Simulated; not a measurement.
What a trial cell of Sn3S5 relaxes into

The calculation used DFT PBE, scalar-relativistic, plane waves, PAW. Cutoff 420 eV, Gaussian smearing, Γ-centred meshes. Cell and atoms relax first on a coarse mesh, the cell is then made exact in the group found at 0.06 to 0.08 Å, and last on a converged mesh; the steps can't lower the symmetry of their start. No spin polarisation.

The cell of Sn3S5 is invented: species swapped into a database cell of Ti3Al5 (Pmmm, No. 47), with Sn on the Ti sites and S on the Al sites. Its size is a rough estimate.

```yaml
crystal:
  lattice:
    - [4.63096, 0.00000, 0.00000]
    - [0.00000, 4.76502, 0.00000]
    - [0.00000, 0.00000, 9.59582]
  atoms:
    - { symbol: Sn, position: [0.00000, 0.50000, 0.76507] }
    - { symbol: Sn, position: [0.00000, 0.50000, 0.23493] }
    - { symbol: Sn, position: [0.50000, 0.50000, 0.50000] }
    - { symbol: S, position: [0.00000, 0.00000, 0.50000] }
    - { symbol: S, position: [0.00000, 0.00000, 0.00000] }
    - { symbol: S, position: [0.50000, 0.50000, 0.00000] }
    - { symbol: S, position: [0.50000, 0.00000, 0.74223] }
    - { symbol: S, position: [0.50000, 0.00000, 0.25777] }
```

Energies over the elements count from the elements' standard structures at the same level, with no fitted energy shifts. The references include grey tin.

Q: Where does the relaxation end?

A: The symmetry stays Pmmm (No. 47). The volume per atom shrinks by 11.4 %, from 26.5 to 23.5 Å³. The shortest distance goes from 3.23 Å (Sn–S) to 2.64 Å (Sn–S and S–S). The end is written in a standard setting, so origin, axes and order of atoms can differ from the start's. Conventional cell: a = 3.660 Å, b = 3.810 Å, c = 13.458 Å. Sn on a site of symmetry mm2 is surrounded by 4 S at 2.83 Å and 4 S at 3.15–3.19 Å; around Sn on a site of symmetry mmm lie 4 S at 2.64 Å; around S on a site of symmetry mmm lie 4 Sn at 2.64 Å; S on a second site of symmetry mmm is surrounded by 4 S at 2.64 Å and 4 Sn at 3.15 Å; around S on a third site of symmetry mmm lie 4 S at 2.64 Å and 4 Sn at 3.19 Å; 1 more site not described.

```cif
data_structure
_symmetry_space_group_name_H-M 'Pmmm'
_symmetry_Int_Tables_number 47
_cell_length_a 3.6596
_cell_length_b 3.8102
_cell_length_c 13.4585
_cell_angle_alpha 90.000
_cell_angle_beta 90.000
_cell_angle_gamma 90.000
_cell_volume 187.66
loop_
_atom_site_label
_atom_site_type_symbol
_atom_site_symmetry_multiplicity
_atom_site_Wyckoff_symbol
_atom_site_fract_x
_atom_site_fract_y
_atom_site_fract_z
_atom_site_occupancy
Sn1 Sn 2 s 0.50000 0.00000 0.80972 1
Sn2 Sn 1 h 0.50000 0.50000 0.50000 1
S1 S 1 c 0.00000 0.00000 0.50000 1
S2 S 1 a 0.00000 0.00000 0.00000 1
S3 S 1 f 0.50000 0.50000 0.00000 1
S4 S 2 r 0.00000 0.50000 0.73364 1
```

Q: How does it come out in energy, and is it a metal?

A:

- Energy over the elements: −0.04 eV/atom
- Gap on the 8×8×4 mesh of the 8-atom cell: 0 eV (a metal)

The last run used Gaussian smearing of 0.10 eV. The k mesh leaves some 4 meV/atom of noise in the energy of each metallic cell. No dispersion correction is applied, so the spacing and binding between layers, chains or molecules are poorly described. The reference form of S is held partly by dispersion forces, which this level lacks. Symmetry constrained the relaxation, so the result can be a saddle point. Another cell of the same search, in P1, lies 93 meV/atom lower, so this cell isn't the stable form at this level.

Timing: 3 of the runs behind this (PBE cell relaxation; inputs of 8 atoms) needed 2.3 to 3.4 min of wall time each, on 1 to 4 threads of Intel Xeon Platinum 8259CL (Skylake/Cascade Lake). Launch command of the longest: `dft run input.yaml --threads 1 --pin off --max-ram 2560MiB --backend cpu --events-out ev --progress --plain --runs-dir out`. The hosts were shared, so the times are rough. The program was a development build.
